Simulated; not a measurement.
Input and command of a calculation (plane waves; scalar-relativistic PAW potentials unless the input names others):

```yaml
crystal:
  lattice:
    - [0.0, 4.2081254913, 4.2081254913]
    - [4.2081254913, 0.0, 4.2081254913]
    - [4.2081254913, 4.2081254913, 0.0]
  atoms:
    - { symbol: Te, position: [0.125, 0.125, 0.125] }
    - { symbol: Te, position: [0.625, 0.125, 0.125] }
    - { symbol: Te, position: [0.125, 0.125, 0.625] }
    - { symbol: Te, position: [0.125, 0.625, 0.125] }
    - { symbol: Mo, position: [0.5, 0.5, 0.5] }
    - { symbol: Mo, position: [0.75, 0.75, 0.75] }
basis:
  ecutwfc: "120 eV"
kpoints:
  mp_grid: { grid: [8, 8, 8] }
hamiltonian:
  xc: pbe
scf:
  occupations: { method: gaussian, width: 0.1 }
  max_iter: 60
output:
  forces: true
  eigenvalues: true
  stress: true
```

```bash
dft run input.yaml --threads 1 --pin off --max-ram 2560MiB --backend cpu --events-out ev --progress --plain --runs-dir out
```

Abridged log:
```
Pseudopotentials: kind: paw
Pseudopotential: Te, paw, valence charge 16, recommended cutoff 420 eV (normal)
Pseudopotential: Mo, paw, valence charge 14, recommended cutoff 420 eV (normal)
Functional definition: PBE
Crystal: 6 atoms, lattice volume = 149.038 Å³
Basis set: ecut = 120 eV, 459 PW (Γ), exchange–correlation on 48×48×48 points (8 copies of the dense FFT grid, shifted against one another)
Bands: 56, of which v1, the nominal top of the filled ones, is band 46 counted from 1 (45 counted from 0)
Symmetry: 48 space group operations
Space group: Fd-3m (ITA 227), of the structure as read, at distance tolerance 5.3e-5 Å
k-points: 29 of 512
Initial density: superposition of atomic densities (neutral atoms: chi_scale 0, normalization atom), corrected by the library's trained network
Initial wavefunctions: pseudopotential atomic-orbital guess
Functional: x = pbe(κ = 0.804, μ = 0.21951497), c = pbe(β = 0.06672455)
SCF iter   1: F=—  HF=-37299.445501 eV  |F-HF|=—  |Δ(HF+E_count)|=         —  Δρ=4.52e-1  dr2=2.16e2  ethr=1.77e-3  ⟨swp⟩=6.2  Hψ=5453  notcnv=0
SCF iter   2: F=—  HF=-37182.520471 eV  |F-HF|=—  |Δ(HF+E_count)|=    1.17e2  Δρ=2.63e-1  dr2=9.53e1  ethr=1.77e-3  ⟨swp⟩=3.3  Hψ=4786  notcnv=0  defer=84
SCF iter   3: F=—  HF=-37140.280444 eV  |F-HF|=—  |Δ(HF+E_count)|=    4.22e1  Δρ=7.77e-2  dr2=2.27e1  ethr=1.77e-3  ⟨swp⟩=4.2  Hψ=3940  notcnv=0  defer=86
SCF iter   4: F=—  HF=-37137.187582 eV  |F-HF|=—  |Δ(HF+E_count)|=    3.09e0  Δρ=3.03e-2  dr2=3.74e0  ethr=1.77e-3  ⟨swp⟩=3.9  Hψ=3769  notcnv=0  defer=82
SCF iter   5: F=—  HF=-37136.785453 eV  |F-HF|=—  |Δ(HF+E_count)|=   4.02e-1  Δρ=5.18e-3  dr2=1.03e-1  ethr=1.77e-3  ⟨swp⟩=2.3  Hψ=2027  notcnv=0  defer=74
SCF iter   6: F=—  HF=-37136.772520 eV  |F-HF|=—  |Δ(HF+E_count)|=   1.29e-2  Δρ=9.41e-4  dr2=2.95e-3  ethr=1.12e-4  ⟨swp⟩=1.9  Hψ=1819  notcnv=0  defer=74
SCF iter   7: F=—  HF=-37136.772367 eV  |F-HF|=—  |Δ(HF+E_count)|=   1.53e-4  Δρ=3.68e-4  dr2=5.43e-4  ethr=3.21e-6  ⟨swp⟩=1.8  Hψ=1726  notcnv=0  defer=74
SCF iter   8: F=—  HF=-37136.772333 eV  |F-HF|=—  |Δ(HF+E_count)|=   3.35e-5  Δρ=3.59e-5  dr2=3.06e-6  ethr=5.90e-7  ⟨swp⟩=2.0  Hψ=1651  notcnv=0  defer=74
SCF iter   9: F=—  HF=-37136.771944 eV  |F-HF|=—  |Δ(HF+E_count)|=   3.89e-4  Δρ=9.74e-6  dr2=1.72e-7  ethr=3.33e-9  ⟨swp⟩=2.5  Hψ=2827  notcnv=0  defer=74
SCF iter  10: F=-37136.771944 eV  HF=-37136.771944 eV  |F-HF|=8.44e-10  |Δ(HF+E_count)|=   2.45e-8  Δρ=1.79e-6  dr2=5.64e-9  ethr=1.09e-10  ⟨swp⟩=9.0  Hψ=5121  notcnv=0
SCF 1 converged in 10 iterations: F = -37136.771944 eV  dr2 = 5.64e-9
SCF converged after 10 iterations
Free energy (F): -37136.771944 eV
Harris-Foulkes:  -37136.771944 eV  (|F-HF|=8.44e-10)
Internal energy: -37136.709166 eV  (E = F + TS)
E sigma→0 (E₀):  -37136.740555 eV
Entropy (-TS):   -0.062778 eV (-10.463 meV/atom)
Fermi energy:    13.046812 eV
--- Forces (eV/Å), atoms counted from 1 ---
  atom   1  Te     0.00000000     0.00000000     0.00000000
  atom   2  Te     0.00000000     0.00000000     0.00000000
  atom   3  Te     0.00000000     0.00000000     0.00000000
  atom   4  Te     0.00000000     0.00000000     0.00000000
  atom   5  Mo     0.00000000     0.00000000     0.00000000
  atom   6  Mo     0.00000000     0.00000000     0.00000000
--- Stress (GPa, compression-positive) ---
        2.451215       0.000000       0.000000
        0.000000       2.451215       0.000000
        0.000000       0.000000       2.451215
  P = ⅓ Tr σ = 2.4512 GPa (24.512 kbar)
```

Q: What should be changed?

A: The fault is a cutoff far too low (basis.ecutwfc: 420 → "120 eV", the first being the value of the sound run). Setting it back cures it. The log, from which this was withheld above, says: «Warning: basis.ecutwfc = 120 eV is below the records' recommended 420 eV, and the density's cutoff is lower with it unless basis.ecutrho_ratio is high enough to keep the records' density cutoff: compare with a run at a higher cutoff» The run converged all the same, with an energy at zero smearing 114.1 eV/atom above the reference's, pressure 2.45 GPa, largest force 0.000 eV/Å, no gap on the mesh, so convergence alone doesn't show that an input is right. A reference run on usual settings, whose relaxation ended at this geometry, converged, and the end of its own relaxation has pressure 0.00 GPa, largest force 0.000 eV/Å, no gap on the mesh.

Time: 1.9 s on 1 thread of Intel(R) Xeon(R) 6975P-C (Granite Rapids), with other jobs on the host, peak memory 0.36 GiB.